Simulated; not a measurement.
**KAs₄ClO₆ — As-75 nuclear quadrupole resonance**

Cell: a structure deposited in the COD, its atoms then relaxed with PBE in this cell.

Space group P6/mmm (No. 191); a = 5.2255, c = 8.8479 Å, γ = 120.00°.

| site | Wyckoff | site symmetry | x | y | z |
| --- | --- | --- | --- | --- | --- |
| K | 1a | 6/mmm | 0.0000 | 0.0000 | 0.0000 |
| As | 4h | 3m. | 0.3333 | 0.6667 | 0.2975 |
| Cl | 1b | 6/mmm | 0.0000 | 0.0000 | 0.5000 |
| O | 6i | 2mm | 0.5000 | 0.5000 | 0.1838 |

One atom of each set is listed.

All values are calculated (DFT, r2SCAN, plane waves and PAW, scalar-relativistic, 500 eV cutoff, Γ-centred 5×5×3 k-points, Fermi–Dirac smearing 0.02 eV), not measured.

As-75: I = 3/2, Q = 311.0 mb (year-2017 value). Static lattice, zero field.

Question: Predict the zero-field As-75 lines of each site.

Answer: For I = 3/2 there is one line, ν = (|C_Q|/2)(1 + η²/3)^½.

| site | atoms | V_zz (10²¹ V/m²) | C_Q (MHz) | η | line frequencies (MHz) |
| --- | --- | --- | --- | --- | --- |
| As | 4 | -25.6 | -192 | 0.00 | 96.1 |

An axis of threefold or higher order runs through As, so V_zz lies along it and η is zero.

The largest force is 0.9 eV/Å, so the atoms aren't at the calculated equilibrium and relaxing them would move these values.

The run took 15 s of wall time (15 s of CPU time) and 1.1 GiB at its peak, on 1 thread of Intel Xeon 6975P-C (Granite Rapids) (x86_64; 44 cores open to the job, memory cap 2.5 GiB, no GPU), a shared host with a load of 0.5 a core.
